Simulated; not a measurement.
These are results of an electronic-structure code, DFT PBE, scalar-relativistic, plane waves, PAW, and for the lanthanide a 4f-in-core norm-conserving potential, not measurements. Several structures of SmNb from a search were relaxed, and the powder pattern of one of them was computed from 10° to 70° in 2θ (λ = 1.5406 Å).

Cu Kα1 powder pattern (kinematic, no thermal factors).
```
2θ (°)  relative intensity
 17.55                   1
 26.46                  16
 30.25                  30
 31.55                  14
 35.19                 100
 35.54                  12
 40.62                  14
 44.85                   4
 47.35                   9
 53.73                  23
 55.05                  18
 60.87                   9
 62.91                   4
 63.59                   2
 63.65                   2
 64.56                   2
 65.87                  16
 66.09                  11
 69.47                   3
```

Task: Which structure gives it?
A.

Space group P6_3/mmc (No. 194). a = 5.419 Å, b = 5.419 Å, c = 8.167 Å, α = 90.00°, β = 90.00°, γ = 120.00°
```json
{"atom": "Sm", "site": "2a", "symmetry": "-3m.", "x": "0.0000", "y": "0.0000", "z": "0.0000"}
{"atom": "Sm", "site": "2c", "symmetry": "-6m2", "x": "0.3333", "y": "0.6667", "z": "0.2500"}
{"atom": "Nb", "site": "4f", "symmetry": "3m.", "x": "0.3333", "y": "0.6667", "z": "0.6023"}
```

B.

Space group P-3m1 (No. 164). a = 3.409 Å, b = 3.409 Å, c = 10.096 Å, α = 90.00°, β = 90.00°, γ = 120.00°
```
atom  site  symmetry       x       y       z
  Sm    2d       3m. 0.3333  0.6667  0.6583
  Nb    2d       3m. 0.3333  0.6667  0.0922
```

C.

Space group P4/nmm:1 (No. 129). a = 3.517 Å, b = 3.517 Å, c = 8.250 Å, α = 90.00°, β = 90.00°, γ = 90.00°
```tsv
atom	site	symmetry	x	y	z
Sm	2c	4mm	0.5000	0.0000	0.8253
Nb	2c	4mm	0.5000	0.0000	0.4212
```

Result: B. Its strongest line, at 2θ = 35.19°, has d = λ/(2 sin θ) = 2.549 Å and is the (1 0 2) reflection of the conventional P-3m1 cell with a = 3.409 Å, c = 10.096 Å. The others have their strongest lines at 33.0° (P6_3/mmc); 33.5° (P4/nmm). In energy it lies 198 meV/atom above the lowest of those shown.

These are computed cells and needn't be stable.

The lanthanide is trivalent by construction, without f bands, f moments or other valences.

Cost: 3 of the runs behind this (PBE cell relaxation; inputs of 4 to 8 atoms) took 94 s to 3.6 min of wall time each, on one thread of Arm Neoverse V2. Launch command: `dft run input.yaml --threads 1 --pin off --max-ram 2816MiB --backend cpu --events-out ev --progress --plain --runs-dir out`. The hosts were shared, and the program was a development build.
